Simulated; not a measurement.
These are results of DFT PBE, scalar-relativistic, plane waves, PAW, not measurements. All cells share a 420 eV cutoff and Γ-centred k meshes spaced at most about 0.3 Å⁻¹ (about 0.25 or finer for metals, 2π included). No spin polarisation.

All energies are static (0 K, no zero-point motion).

Two forms of Ta2AlN2 were relaxed alike.

A.

Space group Cmmm (No. 65). a = 6.248 Å, b = 7.675 Å, c = 2.865 Å, α = 90.00°, β = 90.00°, γ = 90.00°
| atom | site | symmetry | x | y | z |
| --- | --- | --- | --- | --- | --- |
| Ta | 4j | m2m | 0.5000 | 0.8345 | 0.5000 |
| Al | 2a | mmm | 0.0000 | 0.0000 | 0.0000 |
| N | 4g | 2mm | 0.6811 | 0.0000 | 0.0000 |

B.

Space group P4/mmm (No. 123). a = 2.806 Å, b = 2.806 Å, c = 7.288 Å, α = 90.00°, β = 90.00°, γ = 90.00°
```
atom  site  symmetry       x       y       z
  Ta    2g       4mm  0.0000  0.0000  0.7968
  Al    1d     4/mmm  0.5000  0.5000  0.5000
   N    1b     4/mmm  0.0000  0.0000  0.5000
   N    1c     4/mmm  0.5000  0.5000  0.0000
```

Question: Which form is favoured at zero pressure, and by what margin per atom?

Answer: B is lower, by 0.30 eV/atom. A has space group Cmmm (No. 65), 13.7 Å³/atom and no gap on its mesh; B has space group P4/mmm (No. 123), 11.5 Å³/atom and no gap. Counting N atoms around Al and Ta (those within 1.25 times the shortest such distance or 1.15 times the sum of covalent radii; a plus sign parts nearer from farther groups), A has Ta 4, Al 2 and B has Ta 1+4, Al 4. The denser one is the lower, and pressure would at first widen the difference. Both come from invented guesses. The lowest form computed isn't among them: it has space group I4/mmm (No. 139), 14.7 Å³/atom and lies 0.30 eV/atom below the best shown.

Spin–orbit coupling, which can matter for Ta, is left out. A magnetic state wasn't ruled out in cells without spin, among them Cmmm, P4/mmm. Cells relaxed within their symmetry can be saddle points. Some structure types and database cells were kept out of the candidates from the start, so a known form may be missing.
